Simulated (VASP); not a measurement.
CdO, 2 atoms in the cell. The structure is cubic, space group Pm-3m (No. 221). Conventional cell: a = 2.837 Å, b = 2.837 Å, c = 2.837 Å, α = 90.00°, β = 90.00°, γ = 90.00°. Cd (site symmetry m-3m) is surrounded by 8 O at 2.46 Å. O (site symmetry m-3m) has 8 Cd at 2.46 Å as nearest neighbours. The cell was built by a generator and needn't be a form met in nature.

| Quantity | Value |
| --- | --- |
| Program | VASP 6.6.1 |
| Task | relaxation of cell and atoms |
| Functional | PBE |
| Potentials or basis | VASP PAW PBE potentials, release 64 (Cd, O) |
| Cutoff | 520 eV |
| k mesh | 14 × 14 × 14 |
| Occupations | gaussian, width 0.1 eV |
| Spin | no spin polarisation |
| Target pressure | 75 GPa |
| Further INCAR settings | ALGO = Normal; EDIFF = 1e-07; IBRION = 2; EDIFFG = -0.002; NSW = 80; ISIF = 3 |
| Target pressure | 75 GPa |

Potentials or basis: VASP PAW PBE potentials, release 64 (Cd, O).

Run with:

```sh
$ cat potpaw_PBE.64/Cd/POTCAR potpaw_PBE.64/O/POTCAR > POTCAR
$ mpirun -np 1 vasp_std > vasp.out
```

Hardware: 1 thread of Intel(R) Xeon(R) Platinum 8259CL CPU @ 2.50GHz (Skylake/Cascade Lake), on a shared host.

**Question.** Estimate the wall time of this run.

**Answer.** Wall time 2.6 min on 1 thread of Intel(R) Xeon(R) Platinum 8259CL CPU @ 2.50GHz (Skylake/Cascade Lake), with other jobs on the host, peak memory 0.18 GiB. Counts: scf iterations 107, k points 120, ion steps 16.
